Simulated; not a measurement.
**What DFT gives for SnF2**

```
Sn F
1.0
     2.91722    5.05278    0.00000
    -2.91722    5.05278    0.00000
     0.00000    0.00000    6.40599
Sn F
3 6
Direct
  0.50000 0.50000 0.00000
  0.50000 0.00000 0.33333
  0.00000 0.50000 0.66667
  0.21100 0.21100 0.50000
  0.78900 0.42200 0.83333
  0.57800 0.21100 0.16667
  0.78900 0.78900 0.50000
  0.21100 0.57800 0.83333
  0.42200 0.78900 0.16667
```

The numbers come from plane-wave PAW DFT: PBE, no spin polarisation, 420 eV, 7×7×5 Γ-centred k points, fermi-dirac occupations (width 0.1 eV). Nothing was relaxed.

(1) Which atom feels the largest force, and which way?

(2) What does the stress say?

(3) How is the charge shared?

(4) What happens at the Fermi level?

Origin: a known structure type with other elements, at an estimated volume, so it need not be a known compound. Caveats: atoms or cell far from equilibrium.

## Answers

(1) The largest is on F4 (and as large on other atoms): 3.13 eV/Å, components (0.00, -3.13, 0.00). It makes 102° with the line to a nearest neighbour, Sn2 at 1.85 Å.

(2) The pressure is 48.9 GPa (compression positive), so with the atoms held at these fractions the cell would first expand; the forces are large, so a full relaxation may end otherwise.

(3) Bader charges in e: Sn +1.75, F -0.87. In the mean Sn gives up most and F takes most.

(4) It is a metal, with about 0.97 states/eV a cell as the mean within 0.25 eV of the Fermi level, mostly Sn p (56 %), Sn s (17 %) and F p (14 %).

Timing: the run behind this (9 atoms in its input) needed 4.1 min on one thread (processor not recorded). The program was a development build.
